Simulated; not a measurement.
AuCl (zincblende type), DFT, PBEsol, all-electron PAW with datasets made for the crystal, scalar-relativistic, on 1 thread of Arm Neoverse V1 (shared host).

Command: `dft run input.yaml --threads 1 --pin off --max-ram 2048MiB --backend cpu --events-out ev --progress --plain --runs-dir out`

```yaml
crystal:
  lattice:
    - [0.0, 2.2456679795, 2.2456679795]
    - [2.2456679795, 0.0, 2.2456679795]
    - [2.2456679795, 2.2456679795, 0.0]
  atoms:
    - { symbol: Au, position: [0.0, 0.0, 0.0] }
    - { symbol: Cl, position: [0.25, 0.25, 0.25] }
kpoints:
  mp_grid: { grid: [12, 12, 12] }
scf:
  occupations: { method: fermi_dirac, width: 0.05 }
hamiltonian:
  xc: pbesol
  pseudopotentials: { kind: all_electron, datasets: crystal }
output:
  forces: true
  stress: true
  eigenvalues: true
```

How large is the problem that the program sets up?

72 irreducible k-points, 537 plane waves at Γ, 17 bands.

About how long does it take, and how much memory?

45 s of wall time for 9 SCF iterations, with a peak of 0.83 GiB. Times on shared machines scatter by tens of per cent.
